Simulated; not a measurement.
# A two-dimensional sheet of Zr₂CCl₂ of the M2XT2-fcc type: a line through an energy map

One line of a two-coordinate grid on a two-dimensional sheet of Zr₂CCl₂ of the M2XT2-fcc type (5 atoms in the cell): lattice constant a of the sheet (both vectors scaled alike) is varied, at thickness: height of Cl4 above Cl5, all heights scaled alike = 6.078 Å.

Method: DFT PBE+D3(BJ), scalar-relativistic, plane waves, PAW.

18 further runs of the same task are left out: 18 set aside as unsound or not needed.

### Step 1. Starting point

It takes space group P-3m1 (No. 164, trigonal). The conventional cell has a = 3.274 Å, b = 3.274 Å, c = 36.362 Å, α = 90.00°, β = 90.00°, γ = 120.00°. Zr (site symmetry 3m) has 3 C at 2.25 Å and 3 Cl at 2.63 Å as nearest neighbours. C (site symmetry -3m) has 6 Zr at 2.25 Å as nearest neighbours. Cl (site symmetry 3m) has 3 Zr at 2.63 Å as nearest neighbours.

Coordinates:

```
Zr C Cl
1.0
     3.27400    0.00000    0.00000
    -1.63700    2.83537    0.00000
     0.00000    0.00000   36.36168
Zr C Cl
2 1 2
Direct
  0.33333 0.66667 0.50099
  0.66667 0.33333 0.43406
  0.00000 0.00000 0.46753
  0.66667 0.33333 0.55110
  0.33333 0.66667 0.38395
```

This is the geometry of the first run shown, built on a cell relaxed beforehand with the same method.

### Step 2. The scan

Atoms count from 1 in the order of the input.

The lattice constant and the thickness of a sheet are varied, nothing relaxed.

First coordinate, lattice constant a of the sheet (both vectors scaled alike): 7 values from 3.274 to 3.547 Å. Second coordinate, thickness: height of Cl4 above Cl5, all heights scaled alike: 7 values from 5.664 to 6.285 Å.

Nothing else is relaxed. Points are written as (first, second).

### Step 3. Point (3.274 Å, 6.078 Å)

Along c the cell is not periodic, so the sheet has no images above or below.

Contents of input.yaml:

```yaml
crystal:
  lattice:
    - [3.274, 0.0, 0.0]
    - [-1.637, 2.835367172, 0.0]
    - [0.0, 0.0, 36.3616797528]
  atoms:
    - { symbol: Zr, position: [0.3333333333, 0.6666666667, 0.5009899765] }
    - { symbol: Zr, position: [0.6666666667, 0.3333333333, 0.4340603355] }
    - { symbol: C, position: [0.0, 0.0, 0.467525156] }
    - { symbol: Cl, position: [0.6666666667, 0.3333333333, 0.551102153] }
    - { symbol: Cl, position: [0.3333333333, 0.6666666667, 0.383948159] }
  periodic: [true, true, false]
basis:
  ecutwfc: 420
kpoints:
  mp_grid: { grid: [12, 12, 1] }
hamiltonian:
  xc: pbe
  dispersion: d3bj
scf:
  occupations: { method: gaussian, width: 0.1 }
output:
  forces: true
  stress: true
  eigenvalues: true
```

On the command line:

```console
> dft run input.yaml --threads 1 --pin off --max-ram 3072MiB --backend cpu --events-out ev --progress --plain --runs-dir out
```

Standard output, shortened:

```text
Warning: RAYON_NUM_THREADS=1 ignored (pool sized by the plan → 1); use --threads N
[...]
Pseudopotentials: kind: paw
Pseudopotential: Zr, paw, valence charge 12, recommended cutoff 420 eV (normal), Zr.paw
Pseudopotential: C, paw, valence charge 4, recommended cutoff 420 eV (normal), C.paw
Pseudopotential: Cl, paw, valence charge 7, recommended cutoff 420 eV (normal), Cl.paw
Functional definition: PBE
[...]
Crystal: 5 atoms, lattice volume = 337.545 Å³
Basis set: ecut = 420 eV, 6733 PW (Γ), exchange–correlation on 48×48×500 points (8 copies of the dense FFT grid, shifted against one another)
Bands: 26, of which v1, the nominal top of the filled ones, is band 21 counted from 1 (20 counted from 0)
Symmetry: 12 space group operations
Space group: P-3m1 (ITA 164), of the structure as read, at distance tolerance 7.0e-5 Å
k-points: 19 of 144
[...]
SCF iter   1: F=—  HF=-10786.381635 eV  |F-HF|=—  |Δ(HF+E_count)|=         —  Δρ=2.56e-3  dr2=1.27e-1  ethr=1.77e-3  ⟨swp⟩=11.6  Hψ=3685  notcnv=0
[...]
SCF iter   8: F=-10786.360887 eV  HF=-10786.360887 eV  |F-HF|=2.88e-8  |Δ(HF+E_count)|=   1.55e-8  Δρ=1.29e-6  dr2=5.26e-9  ethr=2.38e-10  ⟨swp⟩=6.0  Hψ=2090  notcnv=0
[...]
SCF converged after 8 iterations
Free energy (F): -10786.360887 eV
[...]
E sigma→0 (E₀):  -10786.357153 eV
Entropy (-TS):   -0.007468 eV (-1.494 meV/atom)
Fermi energy:    -4.263847 eV
[...]
--- Forces (eV/Å), atoms counted from 1 ---
  atom   1  Zr     0.00000000     0.00000000     0.35705995
  atom   2  Zr    -0.00000000    -0.00000000    -0.35705995
  atom   3  C     -0.00000000     0.00000000     0.00000000
  atom   4  Cl     0.00000000    -0.00000000     0.17452241
  atom   5  Cl     0.00000000     0.00000000    -0.17452241
[...]
--- 2D stress c σ (N/m, compression-positive) ---
       11.061640      -0.000000       0.000000
        0.000000      11.061640       0.000000
        0.000000       0.000000       0.000000
  P = ½ c Tr σ = 11.0616 N/m
--- Band table (eV; the first three rows and the last of 19) ---
  k-point 0: bands = ["-53.3426", "-53.2206", "-31.9618", "-31.2246", "-31.1099", "-31.1099", "-31.0159", "-31.0159", "-21.6477", "-21.5754", "-15.1900", "-11.0929", "-9.9052", "-8.5738", "-8.5738", "-8.2471", "-7.9467", "-7.9467", "-6.7997", "-6.7997", "-4.1864", "-4.0137", "-4.0137", [...]
[...]
```

It took 10 s on 1 thread of Arm Neoverse V2, shared host; peak memory 0.56 GiB.

Read from this run: work function 4.26 eV.

### Step 4. Grid point (3.319 Å, 6.078 Å)

Changes to input.yaml since step 3:

```diff
@@ -2,4 +2,4 @@
   lattice:
-    - [3.274, 0.0, 0.0]
-    - [-1.637, 2.835367172, 0.0]
+    - [3.319, 0.0, 0.0]
+    - [-1.6595, 2.8743383152, 0.0]
     - [0.0, 0.0, 36.3616797528]
```

On the command line:

```console
> dft run input.yaml --threads 1 --pin off --max-ram 3072MiB --backend cpu --events-out ev --progress --plain --runs-dir out
```

Standard output, shortened:

```text
Warning: RAYON_NUM_THREADS=1 ignored (pool sized by the plan → 1); use --threads N
[...]
[... 5 set-up lines as earlier in the session ...]
[...]
Crystal: 5 atoms, lattice volume = 346.888 Å³
Basis set: ecut = 420 eV, 6901 PW (Γ), exchange–correlation on 48×48×500 points (8 copies of the dense FFT grid, shifted against one another)
Bands: 26, of which v1, the nominal top of the filled ones, is band 21 counted from 1 (20 counted from 0)
[... 2 set-up lines as earlier in the session ...]
k-points: 19 of 144
[...]
SCF iter   1: F=—  HF=-10786.519975 eV  |F-HF|=—  |Δ(HF+E_count)|=         —  Δρ=2.36e-3  dr2=1.11e-1  ethr=1.77e-3  ⟨swp⟩=11.0  Hψ=3659  notcnv=0
[...]
SCF iter   8: F=-10786.501727 eV  HF=-10786.501727 eV  |F-HF|=1.10e-9  |Δ(HF+E_count)|=   7.18e-8  Δρ=3.46e-6  dr2=6.68e-8  ethr=2.38e-10  ⟨swp⟩=16.1  Hψ=3496  notcnv=0
[...]
SCF converged after 8 iterations
Free energy (F): -10786.501727 eV
[...]
E sigma→0 (E₀):  -10786.498682 eV
Entropy (-TS):   -0.006090 eV (-1.218 meV/atom)
Fermi energy:    -4.277665 eV
[...]
--- Forces (eV/Å), atoms counted from 1 ---
  atom   1  Zr    -0.00000000     0.00000000     0.12490655
  atom   2  Zr    -0.00000000    -0.00000000    -0.12490655
  atom   3  C     -0.00000000     0.00000000     0.00000000
  atom   4  Cl     0.00000000    -0.00000000     0.01538143
  atom   5  Cl     0.00000000     0.00000000    -0.01538143
[...]
--- 2D stress c σ (N/m, compression-positive) ---
        6.582629       0.000000       0.000000
        0.000000       6.582629       0.000000
        0.000000       0.000000       0.000000
  P = ½ c Tr σ = 6.5826 N/m
--- Band table (eV; the first three rows and the last of 19) ---
[... band rows left out ...]
[...]
```

Run time: 10 s. Hardware: 1 thread of Arm Neoverse V2, shared host; peak memory 0.57 GiB.

From the log: work function 4.28 eV.

### Step 5. The run at (3.456 Å, 6.078 Å)

Changes to input.yaml since step 4:

```diff
@@ -2,4 +2,4 @@
   lattice:
-    - [3.319, 0.0, 0.0]
-    - [-1.6595, 2.8743383152, 0.0]
+    - [3.456, 0.0, 0.0]
+    - [-1.728, 2.9929837955, 0.0]
     - [0.0, 0.0, 36.3616797528]
```

On the command line:

```console
> dft run input.yaml --threads 1 --pin off --max-ram 3072MiB --backend cpu --events-out ev --progress --plain --runs-dir out
```

Standard output, shortened:

```text
Warning: RAYON_NUM_THREADS=1 ignored (pool sized by the plan → 1); use --threads N
[...]
[... 5 set-up lines as earlier in the session ...]
[...]
Crystal: 5 atoms, lattice volume = 376.116 Å³
Basis set: ecut = 420 eV, 7303 PW (Γ), exchange–correlation on 48×48×500 points (8 copies of the dense FFT grid, shifted against one another)
Bands: 26, of which v1, the nominal top of the filled ones, is band 21 counted from 1 (20 counted from 0)
[... 1 set-up line as earlier in the session ...]
Space group: P-3m1 (ITA 164), of the structure as read, at distance tolerance 7.2e-5 Å
k-points: 19 of 144
[...]
SCF iter   1: F=—  HF=-10786.545598 eV  |F-HF|=—  |Δ(HF+E_count)|=         —  Δρ=1.80e-3  dr2=5.59e-2  ethr=1.77e-3  ⟨swp⟩=10.3  Hψ=3489  notcnv=0
[...]
SCF iter   7: F=-10786.537769 eV  HF=-10786.537769 eV  |F-HF|=1.30e-7  |Δ(HF+E_count)|=   8.37e-7  Δρ=2.52e-6  dr2=1.96e-8  ethr=2.38e-10  ⟨swp⟩=14.7  Hψ=3322  notcnv=0
[...]
SCF converged after 7 iterations
Free energy (F): -10786.537769 eV
[...]
E sigma→0 (E₀):  -10786.535365 eV
Entropy (-TS):   -0.004809 eV (-0.962 meV/atom)
Fermi energy:    -4.383693 eV
[...]
--- Forces (eV/Å), atoms counted from 1 ---
  atom   1  Zr    -0.00000000     0.00000000    -0.34772455
  atom   2  Zr     0.00000000    -0.00000000     0.34772455
  atom   3  C     -0.00000000     0.00000000     0.00000000
  atom   4  Cl    -0.00000000    -0.00000000    -0.38704214
  atom   5  Cl     0.00000000     0.00000000     0.38704214
[...]
--- 2D stress c σ (N/m, compression-positive) ---
       -4.421003       0.000000       0.000000
        0.000000      -4.421003       0.000000
        0.000000       0.000000       0.000000
  P = ½ c Tr σ = -4.4210 N/m
--- Band table (eV; the first three rows and the last of 19) ---
[... band rows left out ...]
[...]
```

Run time: 10 s. Hardware: 1 thread of Arm Neoverse V2, shared host; peak memory 0.57 GiB.

Read from this run: work function 4.38 eV.

### Step 6. Grid point (3.501 Å, 6.078 Å)

Changes to input.yaml since step 5:

```diff
@@ -2,4 +2,4 @@
   lattice:
-    - [3.456, 0.0, 0.0]
-    - [-1.728, 2.9929837955, 0.0]
+    - [3.501, 0.0, 0.0]
+    - [-1.7505, 3.0319549386, 0.0]
     - [0.0, 0.0, 36.3616797528]
```

On the command line:

```console
> dft run input.yaml --threads 1 --pin off --max-ram 3072MiB --backend cpu --events-out ev --progress --plain --runs-dir out
```

Standard output, shortened:

```text
Warning: RAYON_NUM_THREADS=1 ignored (pool sized by the plan → 1); use --threads N
[...]
[... 5 set-up lines as earlier in the session ...]
[...]
Crystal: 5 atoms, lattice volume = 385.975 Å³
Basis set: ecut = 420 eV, 7471 PW (Γ), exchange–correlation on 48×48×500 points (8 copies of the dense FFT grid, shifted against one another)
Bands: 26, of which v1, the nominal top of the filled ones, is band 21 counted from 1 (20 counted from 0)
[... 1 set-up line as earlier in the session ...]
Space group: P-3m1 (ITA 164), of the structure as read, at distance tolerance 7.3e-5 Å
k-points: 19 of 144
[...]
SCF iter   1: F=—  HF=-10786.444144 eV  |F-HF|=—  |Δ(HF+E_count)|=         —  Δρ=1.69e-3  dr2=4.27e-2  ethr=1.77e-3  ⟨swp⟩=10.2  Hψ=3420  notcnv=0
[...]
SCF iter   7: F=-10786.438593 eV  HF=-10786.438593 eV  |F-HF|=7.85e-8  |Δ(HF+E_count)|=   6.73e-7  Δρ=2.14e-6  dr2=1.53e-8  ethr=2.38e-10  ⟨swp⟩=14.2  Hψ=3186  notcnv=0
[...]
SCF converged after 7 iterations
Free energy (F): -10786.438593 eV
[...]
E sigma→0 (E₀):  -10786.436154 eV
Entropy (-TS):   -0.004878 eV (-0.976 meV/atom)
Fermi energy:    -4.430935 eV
[...]
--- Forces (eV/Å), atoms counted from 1 ---
  atom   1  Zr    -0.00000000    -0.00000000    -0.46449014
  atom   2  Zr     0.00000000     0.00000000     0.46449014
  atom   3  C      0.00000000     0.00000000     0.00000000
  atom   4  Cl    -0.00000000     0.00000000    -0.49578964
  atom   5  Cl     0.00000000    -0.00000000     0.49578964
[...]
--- 2D stress c σ (N/m, compression-positive) ---
       -7.235568       0.000000       0.000000
        0.000000      -7.235568       0.000000
        0.000000       0.000000       0.000000
  P = ½ c Tr σ = -7.2356 N/m
--- Band table (eV; the first three rows and the last of 19) ---
[... band rows left out ...]
[...]
```

Run time: 10 s. Hardware: 1 thread of Arm Neoverse V2, shared host; peak memory 0.58 GiB.

From the log: work function 4.43 eV.

### Step 7. Grid point (3.547 Å, 6.078 Å)

Changes to input.yaml since step 6:

```diff
@@ -2,4 +2,4 @@
   lattice:
-    - [3.501, 0.0, 0.0]
-    - [-1.7505, 3.0319549386, 0.0]
+    - [3.547, 0.0, 0.0]
+    - [-1.7735, 3.0717921072, 0.0]
     - [0.0, 0.0, 36.3616797528]
```

On the command line:

```console
> dft run input.yaml --threads 1 --pin off --max-ram 3072MiB --backend cpu --events-out ev --progress --plain --runs-dir out
```

Standard output, shortened:

```text
Warning: RAYON_NUM_THREADS=1 ignored (pool sized by the plan → 1); use --threads N
[...]
[... 5 set-up lines as earlier in the session ...]
[...]
Crystal: 5 atoms, lattice volume = 396.184 Å³
Basis set: ecut = 420 eV, 7687 PW (Γ), exchange–correlation on 48×48×500 points (8 copies of the dense FFT grid, shifted against one another)
Bands: 26, of which v1, the nominal top of the filled ones, is band 21 counted from 1 (20 counted from 0)
[... 2 set-up lines as earlier in the session ...]
k-points: 19 of 144
[...]
SCF iter   1: F=—  HF=-10786.292438 eV  |F-HF|=—  |Δ(HF+E_count)|=         —  Δρ=1.63e-3  dr2=3.19e-2  ethr=1.77e-3  ⟨swp⟩=10.2  Hψ=3393  notcnv=0
[...]
SCF iter   7: F=-10786.289117 eV  HF=-10786.289117 eV  |F-HF|=8.86e-8  |Δ(HF+E_count)|=   6.65e-7  Δρ=1.88e-6  dr2=1.26e-8  ethr=2.38e-10  ⟨swp⟩=13.9  Hψ=3115  notcnv=0
[...]
SCF converged after 7 iterations
Free energy (F): -10786.289117 eV
[...]
E sigma→0 (E₀):  -10786.286571 eV
Entropy (-TS):   -0.005091 eV (-1.018 meV/atom)
Fermi energy:    -4.484588 eV
[...]
--- Forces (eV/Å), atoms counted from 1 ---
  atom   1  Zr     0.00000000     0.00000000    -0.56925993
  atom   2  Zr     0.00000000    -0.00000000     0.56925993
  atom   3  C      0.00000000     0.00000000     0.00000000
  atom   4  Cl    -0.00000000    -0.00000000    -0.59651525
  atom   5  Cl     0.00000000     0.00000000     0.59651525
[...]
--- 2D stress c σ (N/m, compression-positive) ---
       -9.762842      -0.000000       0.000000
        0.000000      -9.762842       0.000000
        0.000000       0.000000       0.000000
  P = ½ c Tr σ = -9.7628 N/m
--- Band table (eV; the first three rows and the last of 19) ---
[... band rows left out ...]
[...]
```

Wall time 11 s (1 thread of Arm Neoverse V2, shared host); peak memory 0.58 GiB.

Read from this run: work function 4.48 eV.

### Step 8. What came out

```
lattice constant a of the sheet (both vectors scaled alike) (Å)  step  energy (meV/atom)  slope (meV/atom per Å)  work function of the top face (eV)
                                                          3.274     3                 45                    −783                                4.26
                                                          3.319     4                 17                    −472                                4.28
                                                          3.365     –                2.0                    −178                                4.31
                                                          3.410     –                  0                      85                                4.34
                                                          3.456     5                 10                     330                                4.38
                                                          3.501     6                 29                     548                                4.43
                                                          3.547     7                 59                     749                                4.48
```

Energies count from the lowest point of the line. Rows without a step come from runs not printed here or follow by symmetry. Slopes come from the forces (and the stress, where the cell changes), not from differences of energies.

**Reading.** The lowest point of the line is at 3.410 Å. A fit to energies and slopes at the lowest point and its two neighbours puts the minimum at 3.3950 Å, with a curvature of about 5800 meV/atom per Å². The highest point computed, at 3.547 Å, lies 59 meV/atom above the lowest. This is one cut through a surface in two coordinates; the map's lowest point lies off it.
